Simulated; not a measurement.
This script drives the program, Python API.

`run_transition.py`:
```python
"""Pressure at which two phases of Na3Al cross."""

import dft as az
import numpy as np


def fe3al(A, B, a):
    return (
        az.Lattice.fcc(a)
        .space_group(225)
        .atom(A, [0, 0, 0])
        .atom(B, [0.5, 0.5, 0.5])
        .atom(B, [0.25, 0.25, 0.25])
        .primitive()
    )


def reo3(a_site, b_site, a):
    return (
        az.Lattice.cubic(a)
        .space_group(221)
        .atom(a_site, [0, 0, 0])
        .atom(b_site, [0.5, 0, 0])
    )


def run_phase(name, crystal, pressure=0.0):
    calc = (
        crystal.calculation()
        .basis(460)  # cutoff of the orbital basis
        .kpoints(spacing=0.3)  # the mesh must be finer for metals
        .occupations("cold", width=0.1)
    )
    calc = calc.relax(force_tolerance=0.02, max_steps=40, cell=True, pressure=pressure)
    return calc.run()


def volume_per_atom(outcome):
    return abs(np.linalg.det(outcome.lattice.cell_ang)) / len(outcome.lattice.sites)


def main() -> None:
    phases = {}
    phases["Fe3Al"] = fe3al("Al", "Na", 7.67)
    phases["ReO3"] = reo3("Al", "Na", 5.27)

    # enthalpy per atom at each pressure
    pressures = [0, 15, 30, 45]
    enthalpy, volume = {name: [] for name in phases}, {name: [] for name in phases}
    for p in pressures:
        for name, crystal in phases.items():
            o = run_phase(name, crystal, pressure=p)
            volume[name].append(volume_per_atom(o))
            enthalpy[name].append(o.report["energy_sigma0_ev"] / len(o.lattice.sites) + p * volume[name][-1] / 160.21766)
    gap = np.array(enthalpy["ReO3"]) - np.array(enthalpy["Fe3Al"])
    rows = [(p, va, vb, 1000 * d) for p, va, vb, d in zip(pressures, volume["Fe3Al"], volume["ReO3"], gap)]
    print("   P (GPa)  V Fe3Al (A^3/atom)  V ReO3 (A^3/atom)  H(ReO3) - H(Fe3Al) (meV/atom)")
    for row in rows:
        print(f"{row[0]:10d}  {row[1]:18.3f}  {row[2]:17.3f}  {row[3]:+29.1f}")
    crossings = [p0 - g0 * (p1 - p0) / (g1 - g0) for p0, p1, g0, g1 in zip(pressures, pressures[1:], gap, gap[1:]) if g0 * g1 < 0]
    print("crossing near", [round(float(p), 1) for p in crossings], "GPa") if crossings else print("no crossing in this range")


if __name__ == "__main__":
    main()
```

It is started by `python run_transition.py`. Estimate its wall time and peak memory on 1 thread of Arm Neoverse V2, on a shared host.

It took about 64 s, with a peak of 0.49 GiB, for 8 runs of the engine.

```console
$ python run_transition.py
   P (GPa)  V Fe3Al (A^3/atom)  V ReO3 (A^3/atom)  H(ReO3) - H(Fe3Al) (meV/atom)
         0              28.365             53.757                         +276.4
        15              18.600             28.104                        +1564.2
        30              15.667             22.561                        +2314.4
        45              13.991             19.594                        +2894.3
no crossing in this range
```

At a fixed pressure a relaxation lowers the enthalpy F + PV, while F alone can rise. For the metals among these phases the mesh is modest: differences between phases can be off by up to 40 meV an atom. No functional is typed, so the default, PBE, holds. Only these two structures are compared, at zero temperature and with their symmetry kept; either may be hypothetical, and another phase may be lower than both. Differences under about 40 meV an atom lie within the error of mesh and functional. The cells are prototypes set up for this calculation and needn't exist.
